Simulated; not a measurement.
Molecular dynamics on a 2×2×2 supercell (16 atoms) of LuP (rocksalt), relaxed with r2SCAN. Forces come from PBE in a PAW code: a Langevin thermostat at fixed volume, 200 K, steps of 1 fs. Computed, non-magnetic; the trajectory is short and the cell small, so nothing here is a converged average.

```yaml
crystal:
  lattice:
    - [0.0, 5.5199145866, 5.5199145866]
    - [5.5199145866, 0.0, 5.5199145866]
    - [5.5199145866, 5.5199145866, 0.0]
  atoms:
    - { symbol: Lu, position: [0.0, 0.0, 0.0] }
    - { symbol: P, position: [0.25, 0.25, 0.25] }
    - { symbol: Lu, position: [0.0, 0.0, 0.5] }
    - { symbol: P, position: [0.25, 0.25, 0.75] }
    - { symbol: Lu, position: [0.0, 0.5, 0.0] }
    - { symbol: P, position: [0.25, 0.75, 0.25] }
    - { symbol: Lu, position: [0.0, 0.5, 0.5] }
    - { symbol: P, position: [0.25, 0.75, 0.75] }
    - { symbol: Lu, position: [0.5, 0.0, 0.0] }
    - { symbol: P, position: [0.75, 0.25, 0.25] }
    - { symbol: Lu, position: [0.5, 0.0, 0.5] }
    - { symbol: P, position: [0.75, 0.25, 0.75] }
    - { symbol: Lu, position: [0.5, 0.5, 0.0] }
    - { symbol: P, position: [0.75, 0.75, 0.25] }
    - { symbol: Lu, position: [0.5, 0.5, 0.5] }
    - { symbol: P, position: [0.75, 0.75, 0.75] }
kpoints:
  mp_grid: { grid: [2, 2, 2] }
hamiltonian:
  xc: pbe
scf:
  occupations: { method: fermi_dirac, width: 0.02 }
md:
  ensemble: nvt_langevin
  temperature: 200
  timestep: 1.0
  n_steps: 30
  initial_velocities: maxwell_boltzmann
  seed: 2268
```

Command: `dft run input.yaml --threads 4 --pin off --max-ram 3686MiB --backend cpu --events-out ev --progress --plain --runs-dir out`.

Question: It ran on 4 threads of Arm Neoverse V2 (shared host), load about 0.9 per core. About how long did it take, and what peak of host memory did it reach?

Answer: About 3.1 min, with a peak of 1.5 GiB.

Question: How do temperature and energy develop?

Answer: The temperature goes from 188 K to 86 K in 30 fs. The thermostat hasn't had time to restore it. The atoms start on their lattice sites with kinetic energy alone, so much of it first passes into potential energy. By the last step the atoms have moved 0.06 Å in the root mean square, the drift of the whole cell taken out, 0.11 Å at most.

| step | t (fs) | T (K) | free energy F from step 0 (meV/atom) | kinetic energy (meV/atom) | largest force (eV/Å) |
| --- | --- | --- | --- | --- | --- |
| 0 | 0 | 188 | 0.0 | 24.2 | 0.00 |
| 1 | 1 | 189 | 0.0 | 24.4 | 0.06 |
| 2 | 2 | 178 | 0.2 | 23.0 | 0.13 |
| 3 | 3 | 166 | 0.3 | 21.4 | 0.19 |
| 4 | 4 | 170 | 0.6 | 21.9 | 0.25 |
| 5 | 5 | 183 | 0.9 | 23.7 | 0.31 |
| 6 | 6 | 183 | 1.3 | 23.6 | 0.38 |
| 7 | 7 | 177 | 1.7 | 22.8 | 0.44 |
| 8 | 8 | 177 | 2.2 | 22.9 | 0.50 |
| 9 | 9 | 191 | 2.8 | 24.7 | 0.57 |
| 10 | 10 | 174 | 3.5 | 22.5 | 0.63 |
| 11 | 11 | 175 | 4.1 | 22.6 | 0.69 |
| 12 | 12 | 165 | 4.9 | 21.3 | 0.74 |
| 13 | 13 | 154 | 5.6 | 19.9 | 0.80 |
| 14 | 14 | 146 | 6.3 | 18.9 | 0.85 |
| 15 | 15 | 132 | 7.0 | 17.1 | 0.89 |
| 16 | 16 | 128 | 7.7 | 16.5 | 0.93 |
| 17 | 17 | 128 | 8.4 | 16.6 | 0.96 |
| 18 | 18 | 123 | 9.1 | 15.9 | 0.99 |
| 19 | 19 | 116 | 9.7 | 15.0 | 1.02 |
| 20 | 20 | 109 | 10.4 | 14.1 | 1.05 |
| 21 | 21 | 103 | 11.0 | 13.3 | 1.07 |
| 22 | 22 | 102 | 11.5 | 13.2 | 1.09 |
| 23 | 23 | 98 | 12.0 | 12.6 | 1.11 |
| 24 | 24 | 92 | 12.5 | 11.9 | 1.13 |
| 25 | 25 | 94 | 13.0 | 12.1 | 1.14 |
| 26 | 26 | 96 | 13.4 | 12.4 | 1.15 |
| 27 | 27 | 104 | 13.8 | 13.4 | 1.16 |
| 28 | 28 | 102 | 14.1 | 13.2 | 1.16 |
| 29 | 29 | 97 | 14.3 | 12.6 | 1.16 |
| 30 | 30 | 86 | 14.5 | 11.1 | 1.15 |

Positions (Å) and forces (eV/Å) at step 30:
```
Lu   0.019   0.025  -0.014    -0.454  -0.401   0.072
P    2.768   2.752   2.764     0.078   0.157  -0.005
Lu   2.744   2.713  -0.002     0.216   0.816   0.067
P    5.522   5.483   2.751    -0.126   0.347   0.018
Lu   2.752   0.001   2.749     0.103   0.104   0.004
P    5.510   2.701   5.515    -0.069   0.590  -0.048
Lu   5.568   2.799   2.741    -0.473  -0.204  -0.042
P    8.272   5.555   5.457     0.087  -0.262   0.452
Lu   0.021   2.784   2.719    -0.126  -0.196   0.170
P    2.708   5.621   5.477     0.500  -0.978   0.343
Lu   2.721   5.509   2.793     0.512   0.004  -0.525
P    5.540   8.226   5.473    -0.238   0.468   0.244
Lu   2.738   2.752   5.553     0.198   0.094  -0.303
P    5.567   5.529   8.266    -0.490  -0.062   0.015
Lu   5.524   5.538   5.542    -0.032  -0.270  -0.306
P    8.266   8.316   8.296     0.314  -0.206  -0.157
```
